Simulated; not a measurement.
All numbers below come from DFT PBE, scalar-relativistic, plane waves, PAW. Settings: cutoff 420 eV, Γ-centred meshes spaced at most about 0.3 Å⁻¹, and about 0.25 Å⁻¹ or finer for metals (2π included), Gaussian smearing. No spin polarisation.

All energies are static (0 K, no zero-point motion).

Compare these two cells of In4PtSe, each relaxed at this level.

A. Space group P4/mmm (No. 123), tetragonal, a = 4.730 Å, c = 7.136 Å. In is surrounded by 2 Pt at 2.84 Å, 2 Se at 3.10 Å, 1 In at 3.14 Å and 4 In at 3.34 Å; around Pt lie 8 In at 2.84 Å; Se is surrounded by 8 In at 3.10 Å.

B. Space group P-6m2 (No. 187), hexagonal, a = 3.867 Å, c = 11.921 Å. In on its first site has 3 Pt at 2.76 Å and 4 In at 3.26–3.30 Å; In on its second site has 3 Se at 2.93 Å, 3 In at 3.30 Å and 7 In at 3.80–3.87 Å; around Pt lie 6 In at 2.76 Å; around Se lie 6 In at 2.93 Å.

Task: Which form is favoured at zero pressure, and by what margin per atom?

Result: A is lower, by 32 meV/atom. A has space group P4/mmm (No. 123), 26.6 Å³/atom and no gap on its mesh; B has space group P-6m2 (No. 187), 25.7 Å³/atom and no gap. Counting In or Pt atoms around Se (for each partner element, those within 1.25 times its shortest distance or 1.15 times the sum of covalent radii, where it is the nearest in units of that sum or under 1.3; the shortest distance is added where it is long for a bond), A has Se 8 from 3.1 Å and B has Se 6. The lower one is the more open, so pressure narrows the difference. Both come from invented guesses.

These runs have no spin–orbit coupling, which can matter for Pt. Cells relaxed within their symmetry can be saddle points.
